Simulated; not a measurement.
# KNbO3: the cost of one run

All numbers are computed with an electronic-structure code through its Python package. Level of theory: DFT PBE+U, plane waves, PAW.

## (1) The structure

It takes space group P4mm (No. 99, tetragonal). Conventional cell: a = 3.996 Å, b = 3.996 Å, c = 4.063 Å, α = 90.00°, β = 90.00°, γ = 90.00°. Around K (site symmetry 4mm) lie 12 O at 2.79 to 2.91 Å. Around Nb (site symmetry 4mm) lie 6 O at 1.85 to 2.21 Å. O (site symmetry 4mm) has 2 Nb at 1.85 to 2.21 Å as nearest neighbours. O (site symmetry 2mm) has 2 Nb at 2.00 Å and 4 K at 2.79 to 2.91 Å as nearest neighbours.

The script holds or builds the structure itself.

## (2) Script

plus_u.py

```python
import logging
import sys

import dft as az
import numpy as np
import pandas as pd

logging.basicConfig(stream=sys.stdout, format="%(levelname)s %(message)s")
log = logging.getLogger("run")
log.setLevel(logging.INFO)


def count_gap(report):
    # lowest empty less highest filled band, counting bands; zero where they overlap
    return max(report.get("gap_by_band_count_ev") or 0.0, 0.0)


def main() -> None:
    vectors = np.array([
        [3.996, 0.0, 0.0],
        [0.0, 3.996, 0.0],
        [0.0, 0.0, 4.063],
    ])
    xtal = (
        az.Lattice.of(vectors)
        .atom("K", [0.0, 0.0, 0.018])
        .atom("Nb", [0.5, 0.5, 0.5])
        .atom("O", [0.5, 0.5, 0.044])
        .atom("O", [0.5, 0.0, 0.54])
        .atom("O", [0.0, 0.5, 0.54])
    )

    base = xtal.calculation()
    base = base.functional("pbe").occupations("fixed")
    base = base.kpoints(6, 6, 6, center="gamma")
    base = base.basis(470)
    base = base.band_table()
    rows = []
    for u in [1.0, 3.0, 5.0, 7.0]:
        rep = base.hubbard("Nb", "d", u_eff=u).run().report
        shell = rep["hubbard"]["n_scf"]
        rows.append((u, count_gap(rep), sum(shell) / len(shell), rep["n_iterations"]))
    print(pd.DataFrame(rows, columns=["U_eff eV", "gap by band count eV", "Nb d occupation (projector)", "iterations"]).round(4).to_string(index=False))
    log.info("eigenvalues of the first occupation matrix at the last U, by spin:")
    for channel in rep["hubbard"]["n_eig"][0]:
        print("  ", " ".join(f"{n:.3f}" for n in channel))


if __name__ == "__main__":
    main()
```

## (3) What the engine is handed

The package turns the script's settings into the engine's input (first run):

```yaml
crystal:
  lattice:
    - [3.996, 0.0, 0.0]
    - [0.0, 3.996, 0.0]
    - [0.0, 0.0, 4.063]
  atoms:
    - { symbol: K, position: [0.0, 0.0, 0.018] }
    - { symbol: Nb, position: [0.5, 0.5, 0.5] }
    - { symbol: O, position: [0.5, 0.5, 0.044] }
    - { symbol: O, position: [0.5, 0.0, 0.54] }
    - { symbol: O, position: [0.0, 0.5, 0.54] }
basis:
  ecutwfc: 470.0
kpoints:
  mp_grid:
    grid: [6, 6, 6]
    shift: [0.0, 0.0, 0.0]
hamiltonian:
  xc: pbe
  hubbard:
    - { species: Nb, l: d, u_eff: 1.0 }
scf:
  occupations:
    method: fixed
output:
  eigenvalues: true
```

## (4) Launch

On the command line:

```console
$ python plus_u.py
```

**Question.** How long does this script take on 1 thread of Arm Neoverse V2, shared host, and how much memory does it need?

About 38 s, with a peak of 0.51 GiB.
